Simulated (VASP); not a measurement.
Crystal: ZrCu.

```xyz
2
Lattice="0.0000 2.4979 2.4979 2.4979 0.0000 2.4979 2.4979 2.4979 0.0000" Properties=species:S:1:pos:R:3 pbc="T T T"
Zr    0.0000    0.0000    0.0000
Cu    1.2489    1.2489    1.2489
```

The cell was built by a generator and needn't be a form met in nature.

| Quantity | Value |
| --- | --- |
| Program | VASP 6.6.1 |
| Task | relaxation of cell and atoms |
| Functional | PBE |
| Potentials or basis | VASP PAW PBE potentials, release 64 (Zr_sv, Cu) |
| Cutoff | 600 eV |
| k mesh | 9 × 9 × 9 |
| Occupations | methfessel-paxton, width 0.2 eV |
| Spin | no spin polarisation |

At the start: pressure 81.8 GPa; volume 15.58 Å³/atom.

Where does the relaxation end?

Over 5 steps the energy falls by 1582.5 meV/atom and the volume is 24.77 Å³/atom (+58.9 %); space group F-43m (No. 216, to 0.05 Å).

Step by step:
```
step  energy change (eV)  largest force (eV/Å)  pressure (GPa)  volume (Å³)
   1              0.0000                0.0000           81.81        31.17
   2             -1.3202                0.0000          -11.25        82.61
   3             -3.1568                0.0000           -1.80        50.98
   4             -3.1634                0.0000           -0.82        50.18
   5             -3.1650                0.0000            0.03        49.54
```

Final structure:
```yaml
crystal:
  lattice:
    - [0.00000, 2.91503, 2.91503]
    - [2.91503, 0.00000, 2.91503]
    - [2.91503, 2.91503, 0.00000]
  atoms:
    - { symbol: Zr, position: [0.00000, 0.00000, 0.00000] }
    - { symbol: Cu, position: [0.25000, 0.25000, 0.25000] }
```

Caveat: the volume moved by over 15 % at a fixed basis, so the end points are rough.

Time and hardware: the PBE cell relaxation behind this (2 atoms in its input) needed 96 s of wall time on one MPI rank of Intel Xeon 6975P-C (Granite Rapids). Command: `mpirun -np 1 vasp_std > vasp.out`. The host was shared, so the time is rough.
